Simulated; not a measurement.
System: Mn$_{2}$Ga$_{2}$S$_{5}$ (parent space group No. 164, strained and rattled), 9 atoms in the cell.

All numbers below come from PBE, plane waves, PAW datasets (generated hard set) in a development build.

Cutoff 700 eV; k-mesh 4×4×1 Γ-centred; Fermi–Dirac smearing of 0.15 eV; starting moments Mn1 5, Mn2 5 μB.

```yaml
crystal:
  lattice:
    - [3.70701, -0.08507, 0.06050]
    - [-1.92718, 3.19873, -0.05757]
    - [0.24885, -0.12973, 15.43622]
  atoms:
    - { symbol: Mn, position: [0.30732, 0.63202, 0.10818] }
    - { symbol: Mn, position: [0.66113, 0.31162, 0.29919] }
    - { symbol: Ga, position: [0.29921, 0.64914, 0.53585] }
    - { symbol: Ga, position: [0.62737, 0.31575, 0.87231] }
    - { symbol: S, position: [0.96194, 0.96450, 0.20349] }
    - { symbol: S, position: [0.28147, 0.62995, 0.38393] }
    - { symbol: S, position: [0.65011, 0.31147, 0.02209] }
    - { symbol: S, position: [0.29014, 0.62404, 0.81046] }
    - { symbol: S, position: [0.65194, 0.31453, 0.59752] }
```
Lattice in Å, positions in fractions of it.

Forces on the other atoms:

| atom | Fx (eV/Å) | Fy (eV/Å) | Fz (eV/Å) |
| --- | --- | --- | --- |
| Mn1 | -0.001 | 0.083 | -0.135 |
| Ga3 | 0.853 | -0.060 | -1.205 |
| Ga4 | -0.170 | -0.374 | 0.885 |
| S5 | 0.187 | 0.056 | -0.015 |
| S6 | 0.582 | 0.261 | 0.553 |
| S7 | -0.124 | -0.109 | -0.205 |
| S9 | -1.007 | 0.043 | 0.519 |

Problem. What forces (eV/Å) act on Mn2 and S8, and what is the pressure?

Solution. Mn2: (-0.650, -0.252, -0.033); S8: (0.331, 0.350, -0.364). The pressure is 0.83 GPa.

The stress includes the program's correction for the finite plane-wave basis.

The k-mesh is coarse, so these values belong to this mesh and can lie far from the converged ones. One magnetic order was tried; another may lie lower.
